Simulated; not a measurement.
A crystal relaxed with r2SCAN has space group P3m1 (No. 156) and a = 3.163 Å, c = 10.278 Å.

| atom | site | x | y | z |
| --- | --- | --- | --- | --- |
| Xx | 1b | 0.3333 | 0.6667 | 0.9989 |
| Ga | 1b | 0.3333 | 0.6667 | 0.4994 |
| Ga | 1c | 0.6667 | 0.3333 | 0.2467 |
| Ga | 1c | 0.6667 | 0.3333 | 0.7525 |
| N | 1b | 0.3333 | 0.6667 | 0.1830 |
| N | 1b | 0.3333 | 0.6667 | 0.6896 |
| N | 1c | 0.6667 | 0.3333 | 0.4368 |
| N | 1c | 0.6667 | 0.3333 | 0.9433 |

The r2SCAN gap is direct at Γ: 2.80 eV. With HSE06 the gap is 3.64 eV and direct, at Γ. PBE gives a direct gap of 2.35 eV at Γ. Meshes: r2SCAN 12×12×4, HSE06 6×6×2, PBE 12×12×4. r2SCAN's ε∞ is 5.0 along x and y, 5.2 along z.

Problem. Which element is Xx?
A. B
B. In
C. Tl
D. Al

Solution. D. Xx is Al: AlGa3N4 as one 8-atom ordering (P3m1) on the wurtzite lattice. Al has 4 N at 1.89–1.91 Å; Ga has 4 N at 1.94–1.95 Å; Ga has 4 N at 1.94–1.96 Å; N has 1 Al at 1.89 Å and 3 Ga at 1.94 Å; N has 4 Ga at 1.94–1.95 Å; N has 3 Al at 1.91 Å and 1 Ga at 1.96 Å.

Note: simulated data, non-magnetic, for a generated structure that need not be the stable one.

The meshes of the hybrids are coarse, so their gaps aren't converged to the digits shown.

For a response run the program warns that the ground state's bands aren't all converged, so ε∞ carries an extra error.
